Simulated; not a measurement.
**NiCl2, rutile type: one geometry, two states**

An SCF can end in more than one state. Here NiCl2, rutile type, a borrowed structure type, volume estimated, is run from each state found earlier: which lies lowest, and what else changes?

Method: DFT, PBE, with U_eff = 6.79 eV on Ni d, plane waves, PAW.

**1. The system as given**

It takes space group P4_2/mnm (No. 136, tetragonal). Conventional cell: a = 5.775 Å, b = 5.775 Å, c = 3.796 Å, α = 90.00°, β = 90.00°, γ = 90.00°. Around Ni (site symmetry mmm) lie 6 Cl at 2.48 Å. Cl (site symmetry m2m) has 3 Ni at 2.48 Å as nearest neighbours.

In its conventional cell, by symmetry (the run takes the cell typed in the input):

```cif
data_structure
_symmetry_space_group_name_H-M 'P4_2/mnm'
_symmetry_Int_Tables_number 136
_cell_length_a 5.7754
_cell_length_b 5.7754
_cell_length_c 3.7965
_cell_angle_alpha 90.000
_cell_angle_beta 90.000
_cell_angle_gamma 90.000
_cell_volume 126.64
loop_
_atom_site_label
_atom_site_type_symbol
_atom_site_symmetry_multiplicity
_atom_site_Wyckoff_symbol
_atom_site_fract_x
_atom_site_fract_y
_atom_site_fract_z
_atom_site_occupancy
Ni1 Ni 2 a 0.00000 0.00000 0.00000 1
Cl1 Cl 4 f 0.30400 0.30400 0.00000 1
```

The states: A, Ni1 down, Ni2 up (collinear spin); B, Ni1 up, Ni2 up (collinear spin). Each run reads its own saved solution as saved_state.

**2. Run from state A**

File input.yaml:

```yaml
crystal:
  lattice:
    - [5.77544575, 0.0, 0.0]
    - [0.0, 5.77544575, 0.0]
    - [0.0, 0.0, 3.79649895]
  atoms:
    - { symbol: Ni, position: [0.0, 0.0, 0.0], spin: 2.0 }
    - { symbol: Ni, position: [0.5, 0.5, 0.5], spin: 2.0 }
    - { symbol: Cl, position: [0.304, 0.304, 0.0] }
    - { symbol: Cl, position: [0.696, 0.696, 0.0] }
    - { symbol: Cl, position: [0.804, 0.196, 0.5] }
    - { symbol: Cl, position: [0.196, 0.804, 0.5] }
  symmetry: { detect: false, time_reversal: true }
kpoints:
  mp_grid: { grid: [4, 4, 6], shift: [0, 0, 0] }
  band_path:
    path:
      - [0.0, 0.0, 0.0]
      - [0.0, 0.5, 0.0]
      - [0.5, 0.5, 0.0]
      - [0.0, 0.0, 0.0]
      - [0.0, 0.0, 0.5]
      - [0.0, 0.5, 0.5]
      - [0.5, 0.5, 0.5]
      - [0.0, 0.0, 0.5]
      - [0.0, 0.5, 0.0]
      - [0.0, 0.5, 0.5]
      - [0.5, 0.5, 0.0]
    npoints: 6
magnetization:
  spin_polarized: true
scf:
  occupations: { method: fermi_dirac }
  lower_state_search: "off"
  max_iter: 200
hamiltonian:
  pseudopotentials: { kind: paw }
  xc: pbe
  hubbard:
    projectors: all-electron-ortho-atomic
    sites: [{ species: Ni, l: d, u_eff: 6.79 }]
basis:
  ecutwfc: 420
  fft_grid_basis: typed
output:
  forces: true
  stress: true
  eigenvalues: true
  bader: true
  populations: true
  elf: true
  write_potential: true
  volumetric_format: npy
  dos:
    e_range: [-12, 8]
    de: 0.05
    projected: { site_lists: { Cl: [Cl], Ni: [Ni] } }
checkpoint:
  read: saved_state
```

Output, shortened:

```text
Warning: checkpoint.read: basis.xc_grid differs: saved 1, current 2 (points along each axis for each point of the dense box; where the key is left out runs that use forces, runs that use the stress, dielectric runs by a finite field, finite-displacement phonons, runs of [...]
Warning: RAYON_NUM_THREADS=1 ignored (pool sized by the plan → 1); use --threads N
Ni: projections on atomic orbitals take those of the free atom [Ne] 3s2 3p6 3d8 4s2, of charge +0.00 (hamiltonian.pseudopotentials.projection_atoms); the dataset's partial waves leave at most 1.6e-6 of an orbital's norm unspanned inside its sphere
Cl: projections on atomic orbitals take those of the free atom [Ne] 3s2 3p5, of charge +0.00 (hamiltonian.pseudopotentials.projection_atoms); the dataset's partial waves leave at most 2.1e-7 of an orbital's norm unspanned inside its sphere
[...]
Pseudopotentials: kind: paw
Pseudopotential: Ni, paw, valence charge 18, recommended cutoff 420 eV (normal), Ni.paw
Pseudopotential: Cl, paw, valence charge 7, recommended cutoff 420 eV (normal), Cl.paw
Functional definition: PBE
[...]
Crystal: 6 atoms, lattice volume = 126.635 Å³
Basis set: ecut = 420 eV, 2481 PW (Γ), exchange–correlation on 80×80×54 points (8 copies of the dense FFT grid, shifted against one another)
Bands: 41, of which v1, the nominal top of the filled ones, is band 32 counted from 1 (31 counted from 0)
Symmetry: 1 space group operations
k-points: 52 of 96 (time reversal used)
[...]
Starting moments: Σ|m| = 4 μB on 2 of 6 sites; this step starts from the density that it was given
[...]
WARN: the starting moments were not kept: 1 of 2 ended reversed and 1 kept their direction, counting a site from 0.1 of the cell's largest site moment. The largest reversed, site 0 (counted from 0, in the order of the report's site_moments_mub), started with +2.0 μB and closes at -1.7e0 [...]
Spin contamination: 1.9789 ħ² per cell (⟨S²⟩ above its minimum at these occupations)
Per-site moments (μB) at R_I (Å): [(-1.7409629286784498, 1.0242312990333666), (1.7409629736151169, 1.0242312990333666), (0.02696685699641039, 1.0242312990333666), (0.026966857251687865, 1.0242312990333668), (-0.026966912903256708, 1.0242312990333666), (-0.026966912478325486, 1.0242312990333666)]
Free energy (F): -15998.179952 eV
[...]
E sigma→0 (E₀):  -15998.179951 eV
Entropy (-TS):   -0.000002 eV (-0.000 meV/atom)
Fermi energy:    5.381552 eV
[...]
--- Forces (eV/Å), atoms counted from 1 ---
  atom   1  Ni    -0.00000001     0.00000001     0.00000001
  atom   2  Ni     0.00000002    -0.00000004    -0.00000001
  atom   3  Cl     0.06511258     0.06509425    -0.00008640
  atom   4  Cl    -0.06511258    -0.06509424     0.00008641
  atom   5  Cl     0.06509908    -0.06510742    -0.00005800
  atom   6  Cl    -0.06509908     0.06510742     0.00005800
[...]
--- Stress (GPa, compression-positive) ---
       -0.850956      -0.000044      -0.000175
        0.000054      -0.850950       0.000130
       -0.000144       0.000025      -3.839461
  P = ⅓ Tr σ = -1.8471 GPa (-18.471 kbar)
--- Band table (eV; the first three rows and the last of 104) ---
[...]
Occupation matrices written to <dir>
--- Löwdin populations: 6 sites ---
  site symbol       q [e]    m [muB]
     0     Ni     16.8278    -1.7240
     1     Ni     16.8278     1.7240
     2     Cl      7.5140     0.0411
     3     Cl      7.5140     0.0411
     4     Cl      7.5140    -0.0411
     5     Cl      7.5140    -0.0411
  spilling = 0.004505 (of n_electrons = 64.000000)
--- Bader charges: 6 sites ---
  site symbol  charge [e]  shift [e]    m [muB]
     0     Ni      1.1684     0.0021    -1.7453
     1     Ni      1.1684     0.0021     1.7453
     2     Cl     -0.5842     0.0011     0.0333
     3     Cl     -0.5842     0.0011     0.0333
     4     Cl     -0.5842     0.0011    -0.0333
     5     Cl     -0.5842     0.0011    -0.0333
  estimated error of the sums over rays = 1.2e-4 e
```

It took 3.4 min on 1 thread of an Arm CPU, shared host; peak memory 0.86 GiB.

**3. What state A looks like**

Counts of states in windows (eV from the Fermi level; tetrahedra), total and projected:

```csv
from,to,total,up,down,Cl p,Ni s,Ni d
-9.0,-8.0,4.01,2.00,2.00,0.25,0.01,3.64
-8.0,-7.0,5.97,2.99,2.99,0.24,0.01,5.72
-7.0,-6.0,6.02,3.01,3.01,0.49,0.04,5.47
-6.0,-5.0,2.35,1.17,1.17,1.54,0.41,0.34
-5.0,-4.0,3.06,1.53,1.53,2.50,0.21,0.25
-4.0,-3.0,5.95,2.98,2.98,5.40,0.07,0.34
-3.0,-2.0,6.80,3.40,3.40,6.19,0.03,0.49
-2.0,-1.0,5.84,2.92,2.92,5.65,0.01,0.15
-1.0,0.0,0.00,0.00,0.00,0.00,0.00,0.00
0.0,1.0,0.00,0.00,0.00,0.00,0.00,0.00
1.0,2.0,3.99,2.00,2.00,0.49,0.04,3.38
2.0,3.0,0.02,0.01,0.01,0.00,0.01,0.00
3.0,4.0,0.47,0.23,0.23,0.08,0.29,0.01
4.0,5.0,2.59,1.29,1.29,0.54,1.48,0.02
```

On the mesh the valence top lies at -1.20 eV and the conduction bottom at 1.27 eV on this scale.

Gathered by element (positive charge: electrons given up):

```csv
element,atoms,Bader charge (e),Bader volume (Å³),Löwdin charge (e),"Bader moment, size (μB)"
Ni,2,+1.17,11.5,+1.17,1.75
Cl,4,-0.58,25.9,-0.51,0.03
```

The Löwdin projection spills 0.5 % of the electrons and depends on the orbitals chosen; where it disagrees with Bader's partition, neither is an observable.

Occupation eigenvalues of the Hubbard shells:

```
atom  shell  spin               eigenvalues
 Ni1      d    up  0.13 0.14 1.00 1.00 1.00
 Ni1      d  down  1.00 1.00 1.00 1.00 1.00
 Ni2      d    up  1.00 1.00 1.00 1.00 1.00
 Ni2      d  down  0.13 0.14 1.00 1.00 1.00
```

The main site moments: Ni1 down, Ni2 up.

**4. State B: the run**

Changes to input.yaml since step 2:

```diff
@@ -12,19 +12,4 @@
     - { symbol: Cl, position: [0.196, 0.804, 0.5] }
-  symmetry: { detect: false, time_reversal: true }
 kpoints:
   mp_grid: { grid: [4, 4, 6], shift: [0, 0, 0] }
-  band_path:
-    path:
-      - [0.0, 0.0, 0.0]
-      - [0.0, 0.5, 0.0]
-      - [0.5, 0.5, 0.0]
-      - [0.0, 0.0, 0.0]
-      - [0.0, 0.0, 0.5]
-      - [0.0, 0.5, 0.5]
-      - [0.5, 0.5, 0.5]
-      - [0.0, 0.0, 0.5]
-      - [0.0, 0.5, 0.0]
-      - [0.0, 0.5, 0.5]
-      - [0.5, 0.5, 0.0]
-    npoints: 6
 magnetization:
```

Output, shortened:

```text
Warning: checkpoint.read: basis.xc_grid differs: saved 1, current 2 (points along each axis for each point of the dense box; where the key is left out runs that use forces, runs that use the stress, dielectric runs by a finite field, finite-displacement phonons, runs of [...]
Warning: RAYON_NUM_THREADS=1 ignored (pool sized by the plan → 1); use --threads N
Ni: projections on atomic orbitals take those of the free atom [Ne] 3s2 3p6 3d8 4s2, of charge +0.00 (hamiltonian.pseudopotentials.projection_atoms); the dataset's partial waves leave at most 1.6e-6 of an orbital's norm unspanned inside its sphere
Cl: projections on atomic orbitals take those of the free atom [Ne] 3s2 3p5, of charge +0.00 (hamiltonian.pseudopotentials.projection_atoms); the dataset's partial waves leave at most 2.1e-7 of an orbital's norm unspanned inside its sphere
[...]
[... 2 set-up lines as earlier in the session ...]
[...]
  atom   4  Cl    -0.06626115    -0.06626115     0.00000000
  atom   5  Cl     0.06626115    -0.06626115     0.00000000
  atom   6  Cl    -0.06626115     0.06626115     0.00000000
[...]
--- Stress (GPa, compression-positive) ---
       -0.665609       0.000000       0.000000
        0.000000      -0.665609       0.000000
        0.000000       0.000000      -3.458856
  P = ⅓ Tr σ = -1.5967 GPa (-15.967 kbar)
--- Band table (eV; the first three rows and the last of 48) ---
[...]
Occupation matrices written to <dir>
--- Löwdin populations: 6 sites ---
  site symbol       q [e]    m [muB]
     0     Ni     16.8147     1.7497
     1     Ni     16.8147     1.7497
     2     Cl      7.5199     0.1223
     3     Cl      7.5199     0.1223
     4     Cl      7.5199     0.1223
     5     Cl      7.5199     0.1223
  spilling = 0.004547 (of n_electrons = 64.000000)
--- Bader charges: 6 sites ---
  site symbol  charge [e]  shift [e]    m [muB]
     0     Ni      1.1783     0.0021     1.7804
     1     Ni      1.1783     0.0021     1.7804
     2     Cl     -0.5891     0.0011     0.1098
     3     Cl     -0.5892     0.0011     0.1098
     4     Cl     -0.5892     0.0011     0.1098
     5     Cl     -0.5891     0.0011     0.1098
  estimated error of the sums over rays = 1.2e-4 e
```

It took 63 s on 1 thread of an Arm CPU, shared host; peak memory 0.52 GiB.

**5. State B: levels and charges**

Counts of states in windows (eV from the Fermi level; tetrahedra), total and projected:

```
from    to  total    up  down  Cl p  Ni s  Ni d
-9.0  -8.0   3.55  3.55  0.00  0.23  0.01  3.25
-8.0  -7.0   6.42  6.42  0.00  0.20  0.01  6.18
-7.0  -6.0   5.92  0.02  5.90  0.47  0.03  5.37
-6.0  -5.0   2.14  1.13  1.01  1.37  0.38  0.34
-5.0  -4.0   3.00  1.39  1.61  2.39  0.25  0.26
-4.0  -3.0   6.16  2.69  3.46  5.56  0.08  0.37
-3.0  -2.0   6.37  3.04  3.32  5.83  0.03  0.42
-2.0  -1.0   6.45  3.74  2.70  6.23  0.01  0.16
-1.0   0.0   0.00  0.00  0.00  0.00  0.00  0.00
 0.0   1.0   0.00  0.00  0.00  0.00  0.00  0.00
 1.0   2.0   3.30  0.00  3.30  0.33  0.03  2.86
 2.0   3.0   0.71  0.02  0.70  0.13  0.02  0.55
 3.0   4.0   0.43  0.30  0.13  0.07  0.26  0.00
 4.0   5.0   2.60  1.44  1.16  0.55  1.49  0.02
```

On the mesh the valence top lies at -1.10 eV and the conduction bottom at 1.25 eV on this scale.

By element, from the tables in the log (a charge is positive for electrons lost):

```csv
element,atoms,Bader charge (e),Bader volume (Å³),Löwdin charge (e),"Bader moment, size (μB)"
Ni,2,+1.18,11.5,+1.18,1.78
Cl,4,-0.59,25.9,-0.52,0.11
```

Löwdin charges rest on a small set of atomic orbitals that misses 0.5 % of the electrons, so they need not add up to the cell's charge and can differ from Bader's even in sign.

Occupation eigenvalues of the Hubbard shells:

```csv
atom,shell,spin,eigenvalues
Ni1,d,up,1.00 1.00 1.00 1.00 1.00
Ni1,d,down,0.12 0.13 1.00 1.00 1.00
Ni2,d,up,1.00 1.00 1.00 1.00 1.00
Ni2,d,down,0.12 0.13 1.00 1.00 1.00
```

The main site moments: Ni1 up, Ni2 up.

**6. Comparison**

| state | free energy (meV/atom) | largest site moment (μB) | size of the net moment (μB/cell) | gap (eV) | pressure (GPa) | largest force (eV/Å) | SCF cycles |
| --- | --- | --- | --- | --- | --- | --- | --- |
| A | 0.0 | 1.75 | 0.00 | 2.47 | -1.8 | 0.09 | 14 |
| B | 8.7 | 1.78 | 4.00 | 2.34 | -1.6 | 0.09 | 11 |

What this shows: State A lies lowest, 8.7 meV per atom under state B. Every run converged, so convergence alone does not show that a state is the lowest.

Caveats: gaps of Fe, Co and Ni magnets come out low on these datasets.
